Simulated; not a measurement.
Method: DFT PBE, scalar-relativistic, plane waves, PAW, and for the lanthanide a 4f-in-core norm-conserving potential. All cells share a 660 eV cutoff and Γ-centred k meshes spaced at most about 0.3 Å⁻¹ (about 0.25 or finer for metals, 2π included). No spin polarisation in the final relaxations.

All energies are static (0 K, no zero-point motion).

Two forms of PrGaSe₂ were relaxed alike.

A.

Space group P4/mmm (No. 123). a = 3.730 Å, b = 3.730 Å, c = 7.248 Å, α = 90.00°, β = 90.00°, γ = 90.00°
```tsv
atom	site	symmetry	x	y	z
Pr	1b	4/mmm	0.0000	0.0000	0.5000
Ga	1a	4/mmm	0.0000	0.0000	0.0000
Se	2h	4mm	0.5000	0.5000	0.2665
```

B.

Space group P4/mmm (No. 123). a = 4.993 Å, b = 4.993 Å, c = 3.800 Å, α = 90.00°, β = 90.00°, γ = 90.00°
| atom | site | symmetry | x | y | z |
| --- | --- | --- | --- | --- | --- |
| Pr | 1a | 4/mmm | 0.0000 | 0.0000 | 0.0000 |
| Ga | 1c | 4/mmm | 0.5000 | 0.5000 | 0.0000 |
| Se | 2e | mmm. | 0.5000 | 0.0000 | 0.5000 |

Question: Which is lower in energy, and by how much?

Answer: B is lower, by 8 meV/atom. A has Pr and Ga ordered on caesium chloride sites, space group P4/mmm (No. 123), 25.2 Å³/atom and no gap on its mesh; B has Pr and Ga ordered on caesium chloride sites, space group P4/mmm (No. 123), 23.7 Å³/atom and no gap. Counting Se atoms around Ga and Pr (those within 1.25 times the shortest such distance or 1.15 times the sum of covalent radii, 1.27 where that leaves under three; the shortest distance is added where it exceeds 1.18 times the sum of covalent radii), A has Pr 8, Ga 8 from 3.3 Å and B has Pr 8, Ga 8 from 3.1 Å. The denser one is the lower, and pressure would at first widen the difference. In A, Pr is surrounded by 8 Se at 3.13 Å, 2 Ga at 3.62 Å and 4 Pr at 3.73 Å; around Ga lie 8 Se at 3.27 Å, 2 Pr at 3.62 Å and 4 Ga at 3.73 Å; around Se lie 4 Pr at 3.13 Å, 4 Ga at 3.27 Å, 1 Se at 3.38 Å and 5 Se at 3.73–3.86 Å. In B, Pr has 8 Se at 3.14 Å, 4 Ga at 3.53 Å and 2 Pr at 3.80 Å; Ga is surrounded by 8 Se at 3.14 Å, 4 Pr at 3.53 Å and 2 Ga at 3.80 Å; Se is surrounded by 4 Ga at 3.14 Å, 4 Pr at 3.14 Å, 4 Se at 3.53 Å and 2 Se at 3.80 Å. Both come from invented guesses. A third cell relaxed alike, in P6_3/mmc, lies 110 meV/atom below the lower of the two.

For metals, differences of a few meV/atom aren't resolved. Cells relaxed within their symmetry can be saddle points.

The lanthanide is trivalent by construction, without f bands, f moments or other valences.

Time and hardware: 3 of the runs behind this (PBE cell relaxation; inputs of 4 to 8 atoms) took 2.8 to 7.7 min of wall time each, on one thread of Arm Neoverse V2. Launch command: `dft run input.yaml --threads 1 --pin off --max-ram 2560MiB --backend cpu --events-out ev --progress --plain --runs-dir out`. The hosts were shared, so the times are rough. The program was a development build.
